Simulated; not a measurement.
## Cl started on an O site in α-quartz SiO2, 72 atoms, charge 0

All numbers come from an electronic-structure code (PAW, plane waves, no spin–orbit coupling) at the single k point (¼, ¼, ¼) without its symmetry partners. The atoms were relaxed with PBEsol in a fixed cell; other functionals are single points on those atoms unless said otherwise. The valence top and gap of the host come from its small cell on a dense mesh, with the band extrema sought between the mesh points, lined up by the mean potential, PBEsol gap 5.72 eV, HSE06 gap 7.67 eV, r²SCAN gap 6.49 eV.

Relaxed structure:

```
Si O Cl
1.0
     9.90164    0.00000    0.00000
    -4.95082    8.57507    0.00000
     0.00000    0.00000   10.88588
Si O Cl
24 47 1
Cartesian
  -2.5345 8.4456 1.6662
  2.3412 0.0428 7.2500
  -0.0691 4.2757 1.8326
  -0.4283 4.3795 7.4040
  2.2642 8.4798 1.7726
  7.3803 0.1151 7.2561
  4.7931 4.1867 1.8337
  4.8478 4.3473 7.2090
  8.6959 1.9752 3.5413
  -1.1398 2.0917 9.2423
  6.2619 6.2786 3.5707
  -3.5866 6.2793 9.0733
  3.7378 1.7570 3.5210
  3.8636 2.0738 9.0372
  1.2822 6.3012 3.6962
  1.4064 6.2815 8.9673
  1.4177 2.2661 0.0305
  0.9517 2.2874 5.5745
  -1.1000 6.4657 10.7891
  -1.2475 6.5759 5.4596
  6.2559 2.1771 0.0639
  6.2075 2.2510 5.3915
  3.7933 6.4416 10.8618
  3.8483 6.6895 5.4253
  1.4807 1.0988 1.1596
  1.3188 1.1445 6.6379
  -0.9806 5.4262 1.1429
  -1.2952 5.5749 6.7434
  6.1734 0.9838 1.1572
  6.3692 1.2063 6.6244
  3.8523 5.3125 1.1393
  3.9841 5.5843 6.6073
  3.5568 0.3358 2.7174
  3.3526 0.7159 8.3177
  0.8037 4.8911 3.0555
  0.8785 4.9714 8.1650
  8.2144 0.5955 2.8509
  8.3349 0.8041 8.3651
  5.6681 4.8730 3.0224
  5.8333 4.9246 8.3464
  2.8735 2.5014 10.2492
  0.2609 6.7303 4.8852
  0.3533 6.7074 10.1245
  7.6282 2.4742 4.6498
  7.8114 2.2774 10.5309
  5.2706 6.9156 4.6892
  5.2736 6.7176 10.2475
  0.2467 1.6976 4.2464
  0.3843 1.8437 9.7347
  -2.1998 6.0125 4.2723
  -2.1315 5.9055 9.6768
  5.1648 1.6438 4.3203
  5.3426 1.8158 9.6551
  2.7711 6.1923 4.3216
  2.8318 5.9305 9.6518
  -1.0497 3.1309 2.4199
  -1.2977 3.4743 8.4140
  -3.4909 7.3140 2.3290
  -3.4940 7.4893 7.9943
  3.8810 2.9894 2.4262
  3.8944 3.2550 7.9299
  1.3250 7.3840 2.4990
  1.5515 7.5119 7.9269
  0.9301 3.6505 0.7169
  -0.0322 3.3838 6.2007
  -1.7166 7.8743 0.3920
  -1.7634 8.0134 6.0036
  5.8014 3.5886 0.7083
  5.7067 3.6697 6.0063
  3.1819 7.8051 0.6107
  3.3780 8.0951 6.0771
  2.5776 3.4766 5.2161
```

Chemical potentials μ are those of reference phases of the elements at zero temperature by the same functional (the usual solids, diamond for C, grey Sn, and the molecules H2, N2, O2, F2, Cl2, Br2 and S8).

```tsv
functional	E(defect) − E(host) − Σ nμ + q·E_VBM (eV)	monopole (eV)	alignment (eV)	formation energy at E_F = VBM (eV)	moment (μB)	wall time, shared host
PBEsol	5.97	0.00	0.00	5.97	1.0	57 s on NVIDIA H100 (relaxation)
```

(1) Estimate the formation energy and moment that HSE06 gives on these atoms.

HSE06 one-electron levels near the gap (the ten most localised at most), from the host's valence top:

| level (eV) | spin | filling | atoms sharing it | element of the atom with most weight |
| --- | --- | --- | --- | --- |
| -0.16 | up | 1.00 | 26.7 | spread |
| -0.06 | down | 1.00 | 30.3 | spread |
| 0.00 | up | 1.00 | 30.8 | spread |
| 0.05 | down | 1.00 | 30.0 | spread |
| 0.05 | up | 1.00 | 30.4 | spread |
| 0.10 | down | 1.00 | 12.7 | Cl |
| 0.23 | up | 1.00 | 7.6 | Cl |
| 0.26 | down | 1.00 | 6.8 | Cl |
| 4.11 | up | 1.00 | 3.3 | Si |
| 7.11 | down | 0.00 | 3.8 | Si |

r²SCAN one-electron levels near the gap (the ten most localised at most), from the host's valence top:

| level (eV) | spin | filling | atoms sharing it | element of the atom with most weight |
| --- | --- | --- | --- | --- |
| -0.25 | down | 1.00 | 30.7 | spread |
| -0.17 | up | 1.00 | 29.5 | spread |
| -0.14 | down | 1.00 | 28.1 | spread |
| 0.03 | down | 1.00 | 24.8 | spread |
| 0.06 | up | 1.00 | 30.1 | spread |
| 0.07 | down | 1.00 | 28.8 | spread |
| 0.16 | up | 1.00 | 14.6 | Cl |
| 0.19 | down | 1.00 | 12.4 | Cl |
| 3.70 | up | 1.00 | 3.4 | Si |
| 6.17 | down | 0.00 | 4.1 | Si |

All elements are taken at their own reference at once; growth conditions shift these energies, within the limits that competing phases set.

One k point and a cell of this size can leave errors of several tenths of an eV in such numbers.

Results:

(1) 6.36 eV at E_F = VBM, moment 1.0 μB. r²SCAN gives 6.18 eV.
